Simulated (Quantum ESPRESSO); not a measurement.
# CuO (Pm-3m) in Quantum ESPRESSO: further runs

The runs below take CuO through band structure, with r2SCAN, LDA, PBEsol.

Everything below comes from runs of Quantum ESPRESSO 7.5. Logs are shortened: lines on timing, memory, paths and dates and some standing lists are left out, and cuts for length are marked.

## 1. The structure

Symmetry: Pm-3m, No. 221, cubic system. Conventional cell: a = 2.553 Å, b = 2.553 Å, c = 2.553 Å, α = 90.00°, β = 90.00°, γ = 90.00°. Around Cu (site symmetry m-3m) lie 8 O at 2.21 Å. O (site symmetry m-3m) has 8 Cu at 2.21 Å as nearest neighbours.

Measurements of this composition are mostly on another form, of space group No. 15.

## 2. Band structure, r2SCAN

Input file pw.in:

```
&CONTROL
  calculation = 'scf'
  prefix = 'pwscf'
  outdir = './tmp'
  pseudo_dir = './pseudo'
  tprnfor = .true.
  tstress = .true.
  disk_io = 'low'
/
&SYSTEM
  ibrav = 0
  nat = 2
  ntyp = 2
  ecutwfc = 88
  nbnd = 19
  input_dft = 'r2scan'
  occupations = 'smearing'
  smearing = 'fd'
  degauss = 0.00367493
  nosym = .true.
/
&ELECTRONS
  conv_thr = 1d-08
  electron_maxstep = 120
  mixing_beta = 0.5
/
ATOMIC_SPECIES
Cu    63.5460 Cu_ONCV_PBE-1.2.upf
O     15.9990 O_ONCV_PBE-1.2.upf
CELL_PARAMETERS angstrom
   2.5525506100    0.0000000000    0.0000000000
   0.0000000000    2.5525506100    0.0000000000
   0.0000000000    0.0000000000    2.5525506100
ATOMIC_POSITIONS angstrom
Cu     0.0000000000    0.0000000000    0.0000000000
O      1.2762753050    1.2762753050    1.2762753050
K_POINTS automatic
8 8 8 0 0 0
```

Input file pp_density.in:

```
&INPUTPP
  prefix = 'pwscf'
  outdir = './tmp'
  filplot = 'density.dat'
  plot_num = 0
/
&PLOT
  nfile = 1
  filepp(1) = 'density.dat'
  iflag = 3
  output_format = 6
  fileout = 'density.cube'
/
```

Input file pp_potential.in:

```
&INPUTPP
  prefix = 'pwscf'
  outdir = './tmp'
  filplot = 'potential.dat'
  plot_num = 11
/
&PLOT
  nfile = 1
  filepp(1) = 'potential.dat'
  iflag = 3
  output_format = 6
  fileout = 'potential.cube'
/
```

Input file pp_elf.in:

```
&INPUTPP
  prefix = 'pwscf'
  outdir = './tmp'
  filplot = 'elf.dat'
  plot_num = 8
/
&PLOT
  nfile = 1
  filepp(1) = 'elf.dat'
  iflag = 3
  output_format = 6
  fileout = 'elf.cube'
/
```

Input file bands.in:

```
&CONTROL
  calculation = 'bands'
  prefix = 'pwscf'
  outdir = './tmp'
  pseudo_dir = './pseudo'
  disk_io = 'low'
  verbosity = 'high'
/
&SYSTEM
  ibrav = 0
  nat = 2
  ntyp = 2
  ecutwfc = 88
  nbnd = 19
  input_dft = 'r2scan'
  occupations = 'smearing'
  smearing = 'fd'
  degauss = 0.00367493
  nosym = .true.
/
&ELECTRONS
  conv_thr = 1d-08
  electron_maxstep = 120
  mixing_beta = 0.5
  diago_full_acc = .true.
  startingwfc = 'random'
/
ATOMIC_SPECIES
Cu    63.5460 Cu_ONCV_PBE-1.2.upf
O     15.9990 O_ONCV_PBE-1.2.upf
CELL_PARAMETERS angstrom
   2.5525506100    0.0000000000    0.0000000000
   0.0000000000    2.5525506100    0.0000000000
   0.0000000000    0.0000000000    2.5525506100
ATOMIC_POSITIONS angstrom
Cu     0.0000000000    0.0000000000    0.0000000000
O      1.2762753050    1.2762753050    1.2762753050
K_POINTS crystal
60
 0.0000000000  0.0000000000  0.0000000000 1
 0.0000000000  0.0714285714  0.0000000000 1
 0.0000000000  0.1428571429  0.0000000000 1
 0.0000000000  0.2142857143  0.0000000000 1
 0.0000000000  0.2857142857  0.0000000000 1
 0.0000000000  0.3571428571  0.0000000000 1
 0.0000000000  0.4285714286  0.0000000000 1
 0.0000000000  0.5000000000  0.0000000000 1
 0.0714285714  0.5000000000  0.0000000000 1
 0.1428571429  0.5000000000  0.0000000000 1
 0.2142857143  0.5000000000  0.0000000000 1
 0.2857142857  0.5000000000  0.0000000000 1
 0.3571428571  0.5000000000  0.0000000000 1
 0.4285714286  0.5000000000  0.0000000000 1
 0.5000000000  0.5000000000  0.0000000000 1
 0.4545454545  0.4545454545  0.0000000000 1
 0.4090909091  0.4090909091  0.0000000000 1
 0.3636363636  0.3636363636  0.0000000000 1
 0.3181818182  0.3181818182  0.0000000000 1
 0.2727272727  0.2727272727  0.0000000000 1
 0.2272727273  0.2272727273  0.0000000000 1
 0.1818181818  0.1818181818  0.0000000000 1
 0.1363636364  0.1363636364  0.0000000000 1
 0.0909090909  0.0909090909  0.0000000000 1
 0.0454545455  0.0454545455  0.0000000000 1
 0.0000000000  0.0000000000  0.0000000000 1
 0.0357142857  0.0357142857  0.0357142857 1
 0.0714285714  0.0714285714  0.0714285714 1
 0.1071428571  0.1071428571  0.1071428571 1
 0.1428571429  0.1428571429  0.1428571429 1
 0.1785714286  0.1785714286  0.1785714286 1
 0.2142857143  0.2142857143  0.2142857143 1
 0.2500000000  0.2500000000  0.2500000000 1
 0.2857142857  0.2857142857  0.2857142857 1
 0.3214285714  0.3214285714  0.3214285714 1
 0.3571428571  0.3571428571  0.3571428571 1
 0.3928571429  0.3928571429  0.3928571429 1
 0.4285714286  0.4285714286  0.4285714286 1
 0.4642857143  0.4642857143  0.4642857143 1
 0.5000000000  0.5000000000  0.5000000000 1
 0.4545454545  0.5000000000  0.4545454545 1
 0.4090909091  0.5000000000  0.4090909091 1
 0.3636363636  0.5000000000  0.3636363636 1
 0.3181818182  0.5000000000  0.3181818182 1
 0.2727272727  0.5000000000  0.2727272727 1
 0.2272727273  0.5000000000  0.2272727273 1
 0.1818181818  0.5000000000  0.1818181818 1
 0.1363636364  0.5000000000  0.1363636364 1
 0.0909090909  0.5000000000  0.0909090909 1
 0.0454545455  0.5000000000  0.0454545455 1
 0.0000000000  0.5000000000  0.0000000000 1
 0.5000000000  0.5000000000  0.0000000000 1
 0.5000000000  0.5000000000  0.0625000000 1
 0.5000000000  0.5000000000  0.1250000000 1
 0.5000000000  0.5000000000  0.1875000000 1
 0.5000000000  0.5000000000  0.2500000000 1
 0.5000000000  0.5000000000  0.3125000000 1
 0.5000000000  0.5000000000  0.3750000000 1
 0.5000000000  0.5000000000  0.4375000000 1
 0.5000000000  0.5000000000  0.5000000000 1
```

Potentials or basis: SG15 PBE 1.2.

Launch:

```bash
$ OMP_NUM_THREADS=1 pw.x -in pw.in > pw.out
$ OMP_NUM_THREADS=1 pp.x -in pp_density.in > pp_density.out
$ OMP_NUM_THREADS=1 pp.x -in pp_potential.in > pp_potential.out
$ OMP_NUM_THREADS=1 pp.x -in pp_elf.in > pp_elf.out
$ OMP_NUM_THREADS=1 pw.x -in bands.in > bands.out
```

pw.out:

```text
This program is part of the open-source Quantum ESPRESSO suite
     for quantum simulation of materials; please cite
         "P. Giannozzi et al., J. Phys.:Condens. Matter 21 395502 (2009);
         "P. Giannozzi et al., J. Phys.:Condens. Matter 29 465901 (2017);
         "P. Giannozzi et al., J. Chem. Phys. 152 154105 (2020);
     in publications or presentations arising from this work. More details at

     IMPORTANT: XC functional enforced from input :
     Exchange-correlation= R2SCAN
                           (   0   0   0   0   0 497 498)
     Any further DFT definition will be discarded
     Please, verify this is what you really want

     G-vector sticks info
     --------------------
     sticks:   dense  smooth     PW     G-vecs:    dense   smooth      PW
     Sum         657     657    213                12533    12533    2205

     Using Slab Decomposition

     bravais-lattice index     =            0
     lattice parameter (alat)  =       4.8236  a.u.
     unit-cell volume          =     112.2328 (a.u.)^3
     number of atoms/cell      =            2
     number of atomic types    =            2
     number of electrons       =        25.00
     number of Kohn-Sham states=           19
     kinetic-energy cutoff     =      88.0000  Ry
     charge density cutoff     =     352.0000  Ry
     scf convergence threshold =      1.0E-08
     mixing beta               =       0.5000
     number of iterations used =            8  plain     mixing
     Exchange-correlation= R2SCAN
                           (   0   0   0   0   0 497 498)

     celldm(1)=   4.823622  celldm(2)=   0.000000  celldm(3)=   0.000000
     celldm(4)=   0.000000  celldm(5)=   0.000000  celldm(6)=   0.000000

     crystal axes: (cart. coord. in units of alat)
               a(1) = (   1.000000   0.000000   0.000000 )
               a(2) = (   0.000000   1.000000   0.000000 )
               a(3) = (   0.000000   0.000000   1.000000 )

     reciprocal axes: (cart. coord. in units 2 pi/alat)
               b(1) = (  1.000000  0.000000  0.000000 )
               b(2) = (  0.000000  1.000000  0.000000 )
               b(3) = (  0.000000  0.000000  1.000000 )

     PseudoPot. # 1 for Cu read from file:
     Cu_ONCV_PBE-1.2.upf
     Pseudo is Norm-conserving, Zval = 19.0
     Generated using ONCVPSP code by D. R. Hamann
     Using radial grid of  602 points,  6 beta functions with:
                l(1) =   0
                l(2) =   0
                l(3) =   1
                l(4) =   1
                l(5) =   2
                l(6) =   2

     PseudoPot. # 2 for O  read from file:
     O_ONCV_PBE-1.2.upf
     Pseudo is Norm-conserving, Zval =  6.0
     Generated using ONCVPSP code by D. R. Hamann
     Using radial grid of  602 points,  4 beta functions with:
                l(1) =   0
                l(2) =   0
                l(3) =   1
                l(4) =   1

     atomic species   valence    mass     pseudopotential
     Cu               19.00    63.54600     Cu( 1.00)
     O                 6.00    15.99900     O ( 1.00)

     No symmetry found

   Cartesian axes

     site n.     atom                  positions (alat units)
         1        Cu     tau(   1) = (   0.0000000   0.0000000   0.0000000  )
         2        O      tau(   2) = (   0.5000000   0.5000000   0.5000000  )

     number of k points=   260  Fermi-Dirac smearing, width (Ry)=  0.0037

     Number of k-points >= 100: set verbosity='high' to print them.

     Dense  grid:    12533 G-vectors     FFT dimensions: (  30,  30,  30)

     WARNING: libxc functional with ID  497 depends
      on external parameters: check the user_guide of
      QE if you need to modify them or to check their
      default values.

     WARNING: libxc functional with ID  498 depends
      on external parameters: check the user_guide of
      QE if you need to modify them or to check their
      default values.

     Initial potential from superposition of free atoms

     starting charge      24.9724, renormalised to      25.0000
     Starting wfcs are random

     Self-consistent Calculation

     iteration #  1     ecut=    88.00 Ry     beta= 0.50
     Davidson diagonalization with overlap
     ethr =  1.00E-02,  avg # of iterations =  9.0

     total energy              =    -396.99704792 Ry
     estimated scf accuracy    <     210.52259111 Ry

     iteration #  2     ecut=    88.00 Ry     beta= 0.50
     Davidson diagonalization with overlap
     ethr =  1.00E-02,  avg # of iterations =  1.0

     total energy              =    -397.02139207 Ry
     estimated scf accuracy    <      50.32008488 Ry

     iteration #  3     ecut=    88.00 Ry     beta= 0.50
     Davidson diagonalization with overlap
     ethr =  1.00E-02,  avg # of iterations =  1.0

     total energy              =    -396.99896920 Ry
     estimated scf accuracy    <       6.89542909 Ry

     iteration #  4     ecut=    88.00 Ry     beta= 0.50
     Davidson diagonalization with overlap
     ethr =  1.00E-02,  avg # of iterations =  1.0

     total energy              =    -397.05295332 Ry
     estimated scf accuracy    <       0.12701436 Ry

     iteration #  5     ecut=    88.00 Ry     beta= 0.50
     Davidson diagonalization with overlap
     ethr =  5.08E-04,  avg # of iterations =  1.2

     total energy              =    -397.05421802 Ry
     estimated scf accuracy    <       0.00712257 Ry

     iteration #  6     ecut=    88.00 Ry     beta= 0.50
     Davidson diagonalization with overlap
     ethr =  2.85E-05,  avg # of iterations =  1.5

     total energy              =    -397.05424802 Ry
     estimated scf accuracy    <       0.00767461 Ry

     iteration #  7     ecut=    88.00 Ry     beta= 0.50
     Davidson diagonalization with overlap
     ethr =  2.85E-05,  avg # of iterations =  1.0

     total energy              =    -397.05423920 Ry
     estimated scf accuracy    <       0.00113341 Ry

     iteration #  8     ecut=    88.00 Ry     beta= 0.50
     Davidson diagonalization with overlap
     ethr =  4.53E-06,  avg # of iterations =  1.6

     total energy              =    -397.05424795 Ry
     estimated scf accuracy    <       0.00008989 Ry

     iteration #  9     ecut=    88.00 Ry     beta= 0.50
     Davidson diagonalization with overlap
     ethr =  3.60E-07,  avg # of iterations =  1.0

     total energy              =    -397.05424805 Ry
     estimated scf accuracy    <       0.00005671 Ry

     iteration # 10     ecut=    88.00 Ry     beta= 0.50
     Davidson diagonalization with overlap
     ethr =  2.27E-07,  avg # of iterations =  1.0

     total energy              =    -397.05424800 Ry
     estimated scf accuracy    <       0.00001188 Ry

     iteration # 11     ecut=    88.00 Ry     beta= 0.50
     Davidson diagonalization with overlap
     ethr =  4.75E-08,  avg # of iterations =  1.0

     total energy              =    -397.05424804 Ry
     estimated scf accuracy    <       0.00000003 Ry

     iteration # 12     ecut=    88.00 Ry     beta= 0.50
     Davidson diagonalization with overlap
     ethr =  1.33E-10,  avg # of iterations =  1.1

     total energy              =    -397.05424804 Ry
     estimated scf accuracy    <       0.00000002 Ry

     iteration # 13     ecut=    88.00 Ry     beta= 0.50
     Davidson diagonalization with overlap
     ethr =  8.22E-11,  avg # of iterations =  1.0

     End of self-consistent calculation

     Number of k-points >= 100: set verbosity='high' to print the bands.

     the Fermi energy is    15.8083 ev

!    total energy              =    -397.05424804 Ry
     estimated scf accuracy    <          2.0E-09 Ry
     smearing contrib. (-TS)   =      -0.00153360 Ry
     internal energy E=F+TS    =    -397.05271444 Ry

     The total energy is F=E-TS. E is the sum of the following terms:
     one-electron contribution =    -198.80873383 Ry
     hartree contribution      =     115.26931391 Ry
     xc contribution           =     -42.08891328 Ry
     ewald contribution        =    -271.42438123 Ry

     convergence has been achieved in  13 iterations

     Forces acting on atoms (cartesian axes, Ry/au):

     atom    1 type  1   force =     0.00000001   -0.00000001   -0.00000003
     atom    2 type  2   force =    -0.00000001    0.00000001    0.00000003

     Total force =     0.000000     Total SCF correction =     0.000000
     SCF correction compared to forces is large: reduce conv_thr to get better values

     Computing stress (Cartesian axis) and pressure

          total   stress  (Ry/bohr**3)                   (kbar)     P=      119.55
   0.00081270   0.00000000   0.00000000          119.55        0.00        0.00
   0.00000000   0.00081270  -0.00000000            0.00      119.55       -0.00
   0.00000000  -0.00000000   0.00081270            0.00       -0.00      119.55

=------------------------------------------------------------------------------=
   JOB DONE.
=------------------------------------------------------------------------------=
```

Run time: 5.7 min. Hardware: 1 thread of Arm Neoverse V2, shared host; peak memory 0.16 GiB.

What came out:

```
Free energy            : -5402.1983 eV
Pressure               : 12.0 GPa
Band gap on the k mesh : none (metal or under the smearing width)
```

Levels at the corners of the path, in eV from the Fermi level:
| point | band 10 | band 11 | band 12 | band 13 | band 14 | band 15 | band 16 | band 17 |
| --- | --- | --- | --- | --- | --- | --- | --- | --- |
| Γ | -2.13 | -1.84 | -1.84 | -1.84 | 1.90 | 17.22 | 17.22 | 22.48 |
| X | -1.77 | -1.34 | 0.47 | 0.47 | 7.85 | 9.62 | 19.03 | 19.70 |
| M | -2.35 | -2.35 | -1.39 | -1.05 | 6.33 | 13.28 | 13.28 | 19.05 |
| Γ | -2.13 | -1.84 | -1.84 | -1.84 | 1.90 | 17.22 | 17.22 | 22.48 |
| R | -1.36 | 0.34 | 0.34 | 0.34 | 8.07 | 8.07 | 8.07 | 15.45 |
| X | -1.77 | -1.34 | 0.47 | 0.47 | 7.85 | 9.62 | 19.03 | 19.70 |
| M | -2.35 | -2.35 | -1.39 | -1.05 | 6.33 | 13.28 | 13.28 | 19.05 |
| R | -1.36 | 0.34 | 0.34 | 0.34 | 8.07 | 8.07 | 8.07 | 15.45 |

Caveat: the potentials were made for another functional, which shifts forces and pressure; an odd number of electrons without spin polarisation forces a metal; a magnetic or distorted state may lie lower; the run has no spin polarisation; semilocal functionals often make such compounds metallic where correlation or magnetic order opens a gap, which also shifts bond lengths. With open d or f shells a metallic result of r2SCAN can be an artefact of self-interaction; +U or a hybrid may open a gap.

## 3. Band structure, LDA

Input file pw.in:

```
&CONTROL
  calculation = 'scf'
  prefix = 'pwscf'
  outdir = './tmp'
  pseudo_dir = './pseudo'
  tprnfor = .true.
  tstress = .true.
  disk_io = 'low'
/
&SYSTEM
  ibrav = 0
  A = 2.55255061
  nat = 2
  ntyp = 2
  ecutwfc = 56
  ecutrho = 448
  nbnd = 19
  occupations = 'smearing'
  smearing = 'fd'
  degauss = 0.00367493
/
&ELECTRONS
  conv_thr = 4d-10
  electron_maxstep = 120
  mixing_beta = 0.5
/
ATOMIC_SPECIES
Cu    63.5460 cu_lda_v1.2.uspp.F.UPF
O     15.9990 o_lda_v1.2.uspp.F.UPF
CELL_PARAMETERS alat
   1.0000000000    0.0000000000    0.0000000000
   0.0000000000    1.0000000000    0.0000000000
   0.0000000000    0.0000000000    1.0000000000
ATOMIC_POSITIONS alat
Cu     0.0000000000    0.0000000000    0.0000000000
O      0.5000000000    0.5000000000    0.5000000000
K_POINTS automatic
10 10 10 0 0 0
```

Changes to bands.in since step 2:

```diff
@@ -10,7 +10,8 @@
   ibrav = 0
+  A = 2.55255061
   nat = 2
   ntyp = 2
-  ecutwfc = 88
+  ecutwfc = 56
+  ecutrho = 448
   nbnd = 19
-  input_dft = 'r2scan'
   occupations = 'smearing'
@@ -18,3 +19,2 @@
   degauss = 0.00367493
-  nosym = .true.
 /
@@ -28,11 +28,11 @@
 ATOMIC_SPECIES
-Cu    63.5460 Cu_ONCV_PBE-1.2.upf
-O     15.9990 O_ONCV_PBE-1.2.upf
-CELL_PARAMETERS angstrom
-   2.5525506100    0.0000000000    0.0000000000
-   0.0000000000    2.5525506100    0.0000000000
-   0.0000000000    0.0000000000    2.5525506100
-ATOMIC_POSITIONS angstrom
+Cu    63.5460 cu_lda_v1.2.uspp.F.UPF
+O     15.9990 o_lda_v1.2.uspp.F.UPF
+CELL_PARAMETERS alat
+   1.0000000000    0.0000000000    0.0000000000
+   0.0000000000    1.0000000000    0.0000000000
+   0.0000000000    0.0000000000    1.0000000000
+ATOMIC_POSITIONS alat
 Cu     0.0000000000    0.0000000000    0.0000000000
-O      1.2762753050    1.2762753050    1.2762753050
+O      0.5000000000    0.5000000000    0.5000000000
 K_POINTS crystal
```

Potentials or basis: GBRV 1.5 LDA.

Launch:

```bash
$ OMP_NUM_THREADS=1 pw.x -in pw.in > pw.out
$ OMP_NUM_THREADS=1 pw.x -in bands.in > bands.out
```

Run time: 20 s. Hardware: 1 thread of Arm Neoverse V2, shared host; peak memory 0.12 GiB.

It converged, with:

| Property | Result |
| --- | --- |
| Free energy | -5927.8727 eV |
| Pressure | 2.0 GPa |
| Band gap on the k mesh | none (metal or under the smearing width) |

Levels at the corners of the path, in eV from the Fermi level:
| point | band 10 | band 11 | band 12 | band 13 | band 14 | band 15 | band 16 | band 17 |
| --- | --- | --- | --- | --- | --- | --- | --- | --- |
| Γ | -2.14 | -1.77 | -1.77 | -1.77 | 1.23 | 16.10 | 16.10 | 20.66 |
| X | -1.70 | -1.23 | 0.47 | 0.47 | 6.86 | 8.52 | 17.61 | 18.19 |
| M | -2.31 | -2.27 | -1.25 | -1.06 | 5.38 | 11.88 | 11.88 | 17.94 |
| Γ | -2.14 | -1.77 | -1.77 | -1.77 | 1.23 | 16.10 | 16.10 | 20.66 |
| R | -1.22 | 0.38 | 0.38 | 0.38 | 6.85 | 6.85 | 6.85 | 14.02 |
| X | -1.70 | -1.23 | 0.47 | 0.47 | 6.86 | 8.52 | 17.61 | 18.19 |
| M | -2.31 | -2.27 | -1.25 | -1.06 | 5.38 | 11.88 | 11.88 | 17.94 |
| R | -1.22 | 0.38 | 0.38 | 0.38 | 6.85 | 6.85 | 6.85 | 14.02 |

Caveat: an odd number of electrons without spin polarisation forces a metal; a magnetic or distorted state may lie lower; the run has no spin polarisation; semilocal functionals often make such compounds metallic where correlation or magnetic order opens a gap, which also shifts bond lengths.

(Continued in part 2 of 2.)
